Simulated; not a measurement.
The elements of this relaxed trial crystal are hidden behind letters.

```
lattice vectors (Å)
   3.2194    0.0000    0.0000
  -1.6097    2.7880    0.0000
   0.0000    0.0000    9.3818
fractional positions
X 0.0000 0.0000 0.0000
X 0.0000 0.0000 0.5000
Z 0.3333 0.6667 0.2500
Z 0.6667 0.3333 0.7500
```

Method: DFT PBE, scalar-relativistic, plane waves, PAW. Cutoff 420 eV, Γ-centred 18×18×6 mesh (4-atom cell), Gaussian smearing of 0.10 eV, no spin polarisation.

| Property | Result |
| --- | --- |
| Space group | P6_3/mmc (No. 194) |
| Conventional cell | a = 3.219 Å, c = 9.382 Å |
| Volume per atom | 21.05 Å³ |
| Density | 2.84 g/cm³ |
| Energy over the elements | −0.19 eV/atom |
| Gap on the 18×18×6 mesh of the 4-atom cell | 0 eV (a metal) |

Energies are uncorrected and count from the elements' standard states at the same level.

Question: X is a d-block element of period 4 and Z is a p-block element of period 3. Which elements are they?

Answer: X = Sc, Z = Al, so the formula is ScAl. Density times volume gives a mean mass of 2.84 × 21.05/1.6605 = 36.0 u per atom, and this set has 36.0 u. Among the elements that the hints allow, noble gases aside, only these give it. Sc is surrounded by 6 Al at 2.99 Å and 6 Sc at 3.22 Å; around Al lie 6 Sc at 2.99 Å and 6 Al at 3.22 Å.

A structure relaxed within its symmetry needn't be a true minimum. Another cell of ScAl relaxed alike, in P6_3/mmc, lies 38 meV/atom lower, so this cell isn't the stable form at this level.

Wall-clock times with 4 atoms in the input, where recorded: PBE single point (2 runs), 2.5 to 9.2 s each; PBE cell relaxation (3 runs), 82 to 91 s each. They ran on one thread of Intel Xeon Platinum 8259CL (Skylake/Cascade Lake). The times give a sense of scale, and aren't a controlled comparison. The hosts were shared, and the program was a development build.
